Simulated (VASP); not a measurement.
Input of a VASP 6.6.1 run:

File POSCAR:

```
CsBr
1.0
    0.0000000000      3.6569616476      3.6569616476
    3.6569616476      0.0000000000      3.6569616476
    3.6569616476      3.6569616476      0.0000000000
Cs Br
1 1
Direct
    0.0000000000      0.0000000000      0.0000000000
    0.5000000000      0.5000000000      0.5000000000
```

The input INCAR.step1:

```
SYSTEM = CsBr
PREC = Accurate
ENCUT = 520
EDIFF = 1E-5
ISMEAR = 0
SIGMA = 0.01
LREAL = .FALSE.
LASPH = .TRUE.
NELM = 100
ALGO = Normal
ISIF = 2
LWAVE = .TRUE.
LCHARG = .FALSE.
NBANDS = 15
GGA = PE
```

File INCAR.step2:

```
SYSTEM = CsBr
PREC = Accurate
ENCUT = 520
EDIFF = 1E-6
ISMEAR = 0
SIGMA = 0.01
LREAL = .FALSE.
LASPH = .TRUE.
NELM = 100
ALGO = Normal
ISIF = 2
LWAVE = .FALSE.
LCHARG = .FALSE.
GGA = PE
LHFCALC = .TRUE.
HFSCREEN = 0.2079
PRECFOCK = Normal
NBANDS = 15
ISTART = 1
```

File KPOINTS:

```
Automatic mesh
0
G
  4 4 4
  0 0 0
```

Potentials or basis: VASP PAW PBE potentials, release 64 (Cs_sv, Br).

Run with:

```bash
$ cat potpaw_PBE.64/Cs_sv/POTCAR potpaw_PBE.64/Br/POTCAR > POTCAR
$ cp INCAR.step1 INCAR
$ mpirun -np 1 vasp_std > vasp.out
$ cp INCAR.step2 INCAR
$ mpirun -np 1 vasp_std > vasp.out
```

(1) What does it give for the band gap on the k mesh?

(2) What does it give for the pressure?

Results:

(1) 5.46 eV, direct.

(2) 0.2 GPa.

Caveat: the PAW data sets were made with another functional, which shifts forces and pressure a little; spin-orbit coupling is left out, which moves the levels of the heavy elements.

Timing: the HSE06 single point behind this (2 atoms in its input) took 7 min (wall time) on one MPI rank of Intel Xeon 6975P-C (Granite Rapids). The host was shared with other jobs, which can slow a run.
